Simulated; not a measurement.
**Structures of Sb₃As₂: which is lowest?**

Plane-wave DFT with scalar-relativistic PAW potentials, cutoff 420 eV, Γ-centred meshes chosen by cell and gap, Gaussian smearing with energies taken to zero width. Every cell was relaxed (cell and atoms) in a run of its own, within the symmetry of its start. Functional: PBE.

Relaxed structures (starts from databases or built by putting these elements on another compound's sites):
A. Pn-3m, 10 atoms in the computed cell, a = 6.786 Å; sites (symmetry × multiplicity) Sb -42.m × 6, As .-3m × 4; start: built
B. R-3c, 10 atoms in the computed cell, a = 7.039 Å, c = 21.649 Å; sites (symmetry × multiplicity) Sb .2 × 18, As 3. × 12; start: built

Problem. Rank them by energy. Could pressure change the order?

Solution.
| structure | group | E − E(lowest) (meV/atom) | V (Å³/atom) | gap on mesh (eV) |
| --- | --- | --- | --- | --- |
| B | R-3c | 0.0 | 30.96 | 0.00 |
| A | Pn-3m | 62 | 31.25 | 0.00 |

B is lowest, 62 meV/atom under A. The lowest is also the densest of these, so pressure wouldn't bring one of the others in at first order. Other structures may lie lower than all of these, and vibrations aren't counted.

Spin-orbit coupling is left out, which matters for the bands of heavy elements.

Time and hardware: of two timed runs behind this (PBE cell relaxation; inputs of 10 atoms), the shorter needed 1.9 min of wall time and the longer 12 min, on one thread of Arm Neoverse V2. Launch command: `dft run input.yaml --threads 1 --pin off --max-ram 2560MiB --backend cpu --events-out ev --progress --plain --runs-dir out`. The hosts were shared, so the times are rough. The program was a development build.
